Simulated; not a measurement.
Here is an unrelaxed guess for MnH2.

```
Mn H
1.0
     0.00000    3.18149    3.18149
     3.18149    0.00000    3.18149
     3.18149    3.18149    0.00000
Mn H
2 4
Cartesian
  3.1815 3.1815 3.1815
  4.7722 4.7722 4.7722
  0.7954 0.7954 0.7954
  0.7954 2.3861 2.3861
  2.3861 2.3861 0.7954
  2.3861 0.7954 2.3861
```

Level of theory: DFT PBE, scalar-relativistic, plane waves, PAW. Cutoff 420 eV; k points 6×6×6 on the computed 6-atom cell (Γ-centred); Gaussian smearing, width 0.10 eV; collinear spin from starting moments 4.0 -4.0 0.0 0.0 0.0 0.0 μB.

The zero of energy is the elements' standard structures at the same level (H₂ as a molecule); no fitted shifts are applied.

Task: How far from equilibrium is it?

Result: The pressure is -19.5 GPa (it wants to contract), the largest force is 0.00 eV/Å (symmetry fixes the atoms), and the energy is +1.09 eV/atom against the elements. The shortest distance is 2.25 Å.

Task: Is it a good guess?

Result: A rough one: relaxing gains about 0.54 eV/atom (the start's value is from the coarse mesh, so the gain is rough) in 12 ionic steps and ends at +0.55 eV/atom on the finer mesh. The symmetry stays Fd-3m (No. 227). The end has the cubic Laves (C15) type. The volume per atom shrinks by 47.3 %, from 10.7 to 5.7 Å³. The shortest distance goes from 2.25 Å (H–H) to 1.82 Å (H–H). Conventional cell: a = 5.138 Å. Mn has 12 H at 2.13 Å and 4 Mn at 2.22 Å; H is surrounded by 6 H at 1.82 Å and 6 Mn at 2.13 Å.

The last run used collinear spin, a 12×12×12 mesh for its 6-atom cell and Gaussian smearing of 0.10 eV. With hydrogen, zero-point motion can shift formation energies by some tens of meV/atom. Another magnetic order may lie lower. The relaxation can't lower the symmetry of the start, and the grade says only how near the guess is to its own end. A structure relaxed within its symmetry needn't be a true minimum.

Wall time of the runs with 6 atoms in the input, where recorded: PBE single point, 5.5 s; PBE cell relaxation (2 runs), 51 to 55 s each. They ran on one thread of Intel Xeon Platinum 8488C (Sapphire Rapids). Launch command: `dft run input.yaml --threads 1 --pin off --max-ram 2048MiB --backend cpu --events-out ev --progress --plain --runs-dir out`. Each time covers all that its run computed. The hosts were shared, and the program was a development build.
